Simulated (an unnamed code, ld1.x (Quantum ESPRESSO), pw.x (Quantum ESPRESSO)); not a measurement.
From atom to crystal: RRKJ potential for boron

- Element: B
- Generator: ld1.x (Quantum ESPRESSO) 7.5
- Type: norm-conserving RRKJ (Kleinman–Bylander form)
- Functional: PBE
- Relativity: scalar-relativistic
- Frozen core: [He]
- Valence charge: 3
- Reference configuration: 2s2 2p1
- Partial waves: 2s (bound): rc 1.25 bohr; 2p (bound): rc 3.40 bohr; 3d channel at 0.05 Ry: rc 3.10 bohr
- Local potential: all-electron potential smoothed inside 0.95 bohr (lloc = -2)
- Core correction: a·sin(br)/r model core inside 0.70 bohr
- rho0: 0.02

Crystal test: fcc B in pw.x 7.5, no spin, 18³ k-points, Fermi–Dirac smearing 0.01 Ry, cutoffs 85/340 Ry. The reference is all-electron LAPW (unnamed code) with the same functional, mesh and smearing; V0 and B0 come from Birch–Murnaghan fits to the pressures at five volumes. Errors are pseudo minus all-electron; Δ is the rms difference of the E(V) curves that follow from these fits, minima aligned, over ±6 % about the mean V0. Mesh and smearing are coarse, so the numbers serve the comparison and aren't converged zero-temperature values; the lattice is a test structure that the element need not adopt.

All-electron: a0 = 2.867 Å (V0 = 5.89 Å³/atom), B0 = 270.8 GPa.

Q: How far does the potential miss the all-electron equation of state?

A: converged, but broken (pressure over 100 GPa off). The pressure does not cross zero within the volumes sampled, so no fit is given. The largest radius (3.40 bohr) exceeds half the bond length (1.92 bohr), so the spheres overlap, which is one possible source of error among others. The pseudo pressure rises with volume over the whole range, a mechanical instability. Atomic configuration tests: 1 of 7 tests not solved or not reliable. A pressure error of this size marks a broken potential; the numbers have no physical meaning.

| V (Å³/atom) | P all-electron (GPa) | P pseudo (GPa) |
| --- | --- | --- |
| 5.603 | 14.83 | -178.69 |
| 5.751 | 6.76 | -165.76 |
| 5.898 | -0.40 | -153.86 |
| 6.045 | -6.74 | -143.07 |
| 6.193 | -12.37 | -133.22 |

Q: At the middle volume, how do free energy and pressure move when the wave cutoff is lowered (ecutrho kept at four times it)?

A:

| cutoff (Ry) | shift of F (meV/atom) | shift of P (GPa) |
| --- | --- | --- |
| 38 | +28.4 | +0.34 |
| 51 | +13.5 | -0.03 |
| 68 | +6.7 | -0.17 |

The run at the middle volume (195 k-points, 6 iterations) took about 8.4 s on one core of a shared host (Neoverse-V2, 192 threads, 742 GiB, load 60).
